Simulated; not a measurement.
# O-17 NMR of the central transition in Na2CO3

Cell: a structure deposited in the COD, its atoms then relaxed with PBE in this cell.

Space group C2/m (No. 12); a = 8.8980, b = 5.2370, c = 5.9960 Å, β = 101.87°.

```
site  Wyckoff  site symmetry       x       y       z
 Na1       2a            2/m  0.0000  0.0000  0.0000
 Na2       2c            2/m  0.0000  0.0000  0.5000
 Na3       4i              m  0.6701  0.0000  0.7439
   C       4i              m  0.6651  0.0000  0.2496
  O7       8j              1  0.6022  0.7866  0.2897
 O11       4i              m  0.7901  0.0000  0.1712
```

One atom of each set is listed; the run and its k-mesh use a cell of 12 atoms with edges of 5.16, 5.16, 6.00 Å.

The numbers come from a DFT calculation (r2SCAN, plane waves and PAW, scalar-relativistic, 500 eV cutoff, Γ-centred 5×5×4 k-points, Fermi–Dirac smearing 0.02 eV).

O-17 has I = 5/2 and Q = -25.58 mb (Pyykkö 2018); at 21.1 T its Larmor frequency is ν₀ = 121.8 MHz. Only the quadrupole interaction is simulated: positions count from each site's isotropic chemical shift, and J coupling is left out, as are shift anisotropy and dipolar coupling, which fast spinning averages.

(1) What does the O-17 spectrum (fast magic-angle spinning) show for each site?

Results:

(1) 

```
site                                                   first shell  C_Q (MHz)     η  P_Q (MHz)  δ_QIS (ppm)  breadth (kHz)
  O7  1 C at 1.29 Å, 2 Na at 2.27–2.33 Å; also 3 Na at 2.56–2.89 Å       7.49  1.00       8.64        -30.2           8.05
 O11                       1 C at 1.29 Å; also 5 Na at 2.31–2.68 Å       7.75  0.96       8.86        -31.7           8.53
```

δ_QIS = −(ν_Q²/30ν₀²)[I(I+1) − 3/4](1 + η²/3) × 10⁶ ppm with ν_Q = 3|C_Q|/[2I(2I−1)]; it falls as 1/B₀² in ppm, and the breadth as 1/B₀ in kHz.

The largest force is 0.4 eV/Å, so the atoms aren't at the calculated equilibrium and relaxing them would move these values.

Hardware: 1 thread of Arm Neoverse V1 (aarch64; 8 cores open to the job, memory cap 2.5 GiB, no GPU), a shared host with a load of 0.3 a core. Wall time 36 s, CPU time 36 s, peak memory 0.79 GiB.
